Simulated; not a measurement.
All numbers below come from DFT PBE, scalar-relativistic, plane waves, PAW, and for the lanthanide a 4f-in-core norm-conserving potential. All cells share a 690 eV cutoff and Γ-centred k meshes spaced at most about 0.3 Å⁻¹ (about 0.25 or finer for metals, 2π included). No spin polarisation in the final relaxations.

Temperature and zero-point effects are left out. All come from trial cells, and lower structures may exist.

Question: Order these relaxed structures of SmTaO₄ by energy, lowest first, with the energy over the lowest of them.
A.

```cif
data_structure
_symmetry_space_group_name_H-M 'P4/mmm'
_symmetry_Int_Tables_number 123
_cell_length_a 3.7727
_cell_length_b 3.7727
_cell_length_c 6.4857
_cell_angle_alpha 90.000
_cell_angle_beta 90.000
_cell_angle_gamma 90.000
_cell_volume 92.31
loop_
_atom_site_label
_atom_site_type_symbol
_atom_site_symmetry_multiplicity
_atom_site_Wyckoff_symbol
_atom_site_fract_x
_atom_site_fract_y
_atom_site_fract_z
_atom_site_occupancy
Sm1 Sm 1 a 0.00000 0.00000 0.00000 1
Ta1 Ta 1 d 0.50000 0.50000 0.50000 1
O1 O 2 h 0.50000 0.50000 0.81851 1
O2 O 2 e 0.50000 0.00000 0.50000 1
```

B.

```cif
data_structure
_symmetry_space_group_name_H-M 'P4/mmm'
_symmetry_Int_Tables_number 123
_cell_length_a 3.5144
_cell_length_b 3.5144
_cell_length_c 5.8561
_cell_angle_alpha 90.000
_cell_angle_beta 90.000
_cell_angle_gamma 90.000
_cell_volume 72.33
loop_
_atom_site_label
_atom_site_type_symbol
_atom_site_symmetry_multiplicity
_atom_site_Wyckoff_symbol
_atom_site_fract_x
_atom_site_fract_y
_atom_site_fract_z
_atom_site_occupancy
Sm1 Sm 1 c 0.50000 0.50000 0.00000 1
Ta1 Ta 1 d 0.50000 0.50000 0.50000 1
O1 O 4 i 0.00000 0.50000 0.28569 1
```

C.

```cif
data_structure
_symmetry_space_group_name_H-M 'Cmmm'
_symmetry_Int_Tables_number 65
_cell_length_a 6.2054
_cell_length_b 7.0178
_cell_length_c 4.0592
_cell_angle_alpha 90.000
_cell_angle_beta 90.000
_cell_angle_gamma 90.000
_cell_volume 176.77
loop_
_atom_site_label
_atom_site_type_symbol
_atom_site_symmetry_multiplicity
_atom_site_Wyckoff_symbol
_atom_site_fract_x
_atom_site_fract_y
_atom_site_fract_z
_atom_site_occupancy
Sm1 Sm 2 c 0.50000 0.00000 0.50000 1
Ta1 Ta 2 a 0.00000 0.00000 0.00000 1
O1 O 4 g 0.70471 0.00000 0.00000 1
O2 O 4 f 0.25000 0.25000 0.50000 1
```

Answer: B (0 meV/atom), A (15 meV/atom), C (828 meV/atom). Forms: B P4/mmm; A P4/mmm; C Cmmm. Counting O atoms around Sm and Ta (those within 1.25 times the shortest such distance or 1.15 times the sum of covalent radii, 1.27 where that leaves under three; a plus sign parts nearer from farther groups): B has Sm 8, Ta 8; A has Sm 8, Ta 4+2; C has Sm 8, Ta 2.

The k mesh leaves some 4 meV/atom of noise in the energy of each metallic cell. These runs have no spin–orbit coupling, which can matter for Ta. Cells relaxed within their symmetry can be saddle points. Some types were kept out of the candidates beforehand, so the set may lack a known form.

The lanthanide is trivalent by construction, without f bands, f moments or other valences.

Time and hardware: 3 of the runs behind this (PBE cell relaxation; inputs of 6 atoms) took 3.8 to 5.9 min of wall time each, on one thread of AMD EPYC (Zen 3). Launch command: `dft run input.yaml --threads 1 --pin off --max-ram 2560MiB --backend cpu --events-out ev --progress --plain --runs-dir out`. The hosts were shared with other jobs. The program was a development build.
